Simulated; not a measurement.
Molecular dynamics on a 2×2×1 supercell (16 atoms) of GeSi (NiAs type), relaxed with r2SCAN. Forces come from PBEsol in a PAW code: a Nosé-Hoover thermostat at fixed volume, 100 K, steps of 3 fs. Spin polarisation is off, nuclei are classical, and the run is far too short for thermal averages. The structure comes from a prototype and may be hypothetical.

```yaml
crystal:
  lattice:
    - [7.3724875181, -1.0e-10, 0.0]
    - [-3.686243759, 6.3847614798, 0.0]
    - [0.0, 0.0, 6.1306785651]
  atoms:
    - { symbol: Ge, position: [0.0, 0.0, 0.0] }
    - { symbol: Ge, position: [0.0, 0.0, 0.5] }
    - { symbol: Si, position: [0.1666666667, 0.3333333333, 0.25] }
    - { symbol: Si, position: [0.3333333333, 0.1666666667, 0.75] }
    - { symbol: Ge, position: [0.0, 0.5, 0.0] }
    - { symbol: Ge, position: [0.0, 0.5, 0.5] }
    - { symbol: Si, position: [0.1666666667, 0.8333333333, 0.25] }
    - { symbol: Si, position: [0.3333333333, 0.6666666667, 0.75] }
    - { symbol: Ge, position: [0.5, 0.0, 0.0] }
    - { symbol: Ge, position: [0.5, 0.0, 0.5] }
    - { symbol: Si, position: [0.6666666667, 0.3333333333, 0.25] }
    - { symbol: Si, position: [0.8333333333, 0.1666666667, 0.75] }
    - { symbol: Ge, position: [0.5, 0.5, 0.0] }
    - { symbol: Ge, position: [0.5, 0.5, 0.5] }
    - { symbol: Si, position: [0.6666666667, 0.8333333333, 0.25] }
    - { symbol: Si, position: [0.8333333333, 0.6666666667, 0.75] }
kpoints:
  mp_grid: { grid: [3, 3, 3] }
hamiltonian:
  xc: pbesol
scf:
  occupations: { method: fermi_dirac, width: 0.02 }
md:
  ensemble: nvt_nose_hoover
  temperature: 100
  timestep: 3.0
  n_steps: 40
  initial_velocities: maxwell_boltzmann
  seed: 5472
```

Command: `dft run input.yaml --threads 4 --pin off --max-ram 3686MiB --backend cpu --events-out ev --progress --plain --runs-dir out`. It took 4.9 min on 4 threads of Arm Neoverse V1, with other jobs on the host; peak host memory 1.1 GiB.

```csv
step,t (fs),T (K),free energy F from step 0 (meV/atom),kinetic energy (meV/atom),largest force (eV/Å)
0,0,100,0.0,12.1,0.00
1,3,99,0.1,12.0,0.07
2,6,96,0.5,11.6,0.14
3,9,91,1.1,11.1,0.21
4,12,85,1.8,10.3,0.26
5,15,78,2.7,9.4,0.32
6,18,70,3.7,8.5,0.36
7,21,62,4.7,7.5,0.39
8,24,54,5.6,6.6,0.42
9,27,47,6.5,5.7,0.44
10,30,41,7.2,5.0,0.47
11,33,37,7.8,4.5,0.48
12,36,34,8.1,4.2,0.49
13,39,33,8.3,4.0,0.49
14,42,34,8.3,4.1,0.49
15,45,36,8.1,4.3,0.48
16,48,38,7.8,4.7,0.46
17,51,42,7.4,5.1,0.44
18,54,46,7.0,5.6,0.42
19,57,50,6.6,6.1,0.40
20,60,54,6.2,6.5,0.37
21,63,57,5.9,6.9,0.34
22,66,60,5.7,7.2,0.31
23,69,61,5.7,7.5,0.32
24,72,62,5.7,7.5,0.32
25,75,62,5.9,7.5,0.34
26,78,61,6.1,7.4,0.35
27,81,60,6.4,7.3,0.37
28,84,58,6.8,7.1,0.39
29,87,57,7.2,6.8,0.40
30,90,55,7.5,6.6,0.40
31,93,53,7.8,6.5,0.42
32,96,52,8.1,6.3,0.44
33,99,52,8.3,6.3,0.45
34,102,52,8.4,6.3,0.46
35,105,53,8.4,6.5,0.46
36,108,55,8.3,6.7,0.46
37,111,57,8.2,7.0,0.45
38,114,60,8.0,7.3,0.46
39,117,63,7.7,7.7,0.46
40,120,66,7.5,8.0,0.46
```

The temperature starts at 100 K, is lowest at step 13 (33 K, 39 fs) and ends at 66 K. The thermostat hasn't had time to restore it. The atoms start on their lattice sites with kinetic energy alone, so much of it first passes into potential energy. By the last step the atoms have moved 0.11 Å in the root mean square, the drift of the whole cell taken out, 0.20 Å at most.

Positions (Å) and forces (eV/Å) at step 40:
```
Ge   0.088   0.009   0.105    -0.054   0.051  -0.053
Ge   0.052   0.010   3.093    -0.074  -0.030   0.122
Si   0.039   2.170   1.646    -0.162  -0.141  -0.345
Si   1.912   1.078   4.521    -0.154  -0.056   0.430
Ge  -1.903   3.226  -0.021     0.100  -0.151  -0.055
Ge  -1.902   3.085   3.015    -0.089   0.014   0.094
Si  -1.818   5.262   1.576     0.124   0.112  -0.078
Si  -0.055   4.281   4.470    -0.176  -0.044   0.177
Ge   3.754  -0.060   0.028    -0.179   0.074  -0.207
Ge   3.707   0.046   3.052     0.132   0.004  -0.057
Si   3.573   2.124   1.435     0.156   0.043  -0.044
Si   5.605   1.037   4.656    -0.115   0.038   0.018
Ge   1.668   3.243  -0.077     0.238  -0.079   0.092
Ge   1.889   3.212   3.090     0.081   0.059  -0.122
Si   1.841   5.287   1.574     0.254   0.147  -0.065
Si   3.697   4.295   4.586    -0.082  -0.043   0.094
```
